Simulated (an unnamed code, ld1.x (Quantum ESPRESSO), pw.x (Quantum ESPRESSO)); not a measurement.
## From atom to crystal: RRKJ potential for molybdenum

- Element: molybdenum
- Generator: ld1.x (Quantum ESPRESSO) 7.5
- Type: norm-conserving RRKJ (Kleinman–Bylander form)
- Functional: PBE
- Relativity: scalar-relativistic
- Frozen core: [Kr]
- Valence charge: 6
- Reference configuration: 4d5 5s1 5p0
- Partial waves: 5p (bound, empty): rc 5.74 bohr; 4d (bound): rc 1.50 bohr; 5s (bound): rc 2.85 bohr
- Local potential: the s channel
- Core correction: a·sin(br)/r model core, default radius (core density twice the valence density)
- rho0: 0.005

Crystal test: fcc Mo in pw.x 7.5, no spin, 14³ k-points, Fermi–Dirac smearing 0.01 Ry, cutoffs 85/340 Ry. The reference is all-electron LAPW (unnamed code) with the same functional, mesh and smearing; V0 and B0 come from Birch–Murnaghan fits to the pressures at five volumes. Errors are pseudo minus all-electron; Δ is the rms difference of the E(V) curves that follow from these fits, minima aligned, over ±6 % about the mean V0. Mesh and smearing are coarse, so the numbers serve the comparison and aren't converged zero-temperature values; the lattice is a test structure that the element need not adopt.

All-electron: a0 = 4.005 Å (V0 = 16.06 Å³/atom), B0 = 235.3 GPa.

Task: How far does the potential miss the all-electron equation of state?

Result: mean pressure error (GPa): +28.89. The pressure does not cross zero within the volumes sampled, so no fit is given. The largest radius (5.74 bohr) exceeds half the bond length (2.67 bohr), so the spheres overlap, which is one possible source of error among others. This is a poor potential for the solid. Atomic configuration tests: 1 of 7 tests not solved or not reliable.

| V (Å³/atom) | P all-electron (GPa) | P pseudo (GPa) |
| --- | --- | --- |
| 15.226 | 13.93 | 49.49 |
| 15.626 | 6.76 | 38.61 |
| 16.027 | 0.44 | 28.96 |
| 16.428 | -5.13 | 20.44 |
| 16.828 | -10.04 | 12.90 |

Task: At the middle volume, how do free energy and pressure move when the wave cutoff is lowered (ecutrho kept at four times it)?

Result:

| cutoff (Ry) | shift of F (meV/atom) | shift of P (GPa) |
| --- | --- | --- |
| 38 | +100.3 | -5.11 |
| 51 | +47.9 | -0.07 |
| 68 | +13.7 | -0.76 |

The run at the middle volume (104 k-points, 7 iterations) took about 10 s on one core of a shared host (Neoverse-V1, 32 threads, 247 GiB, load 20).
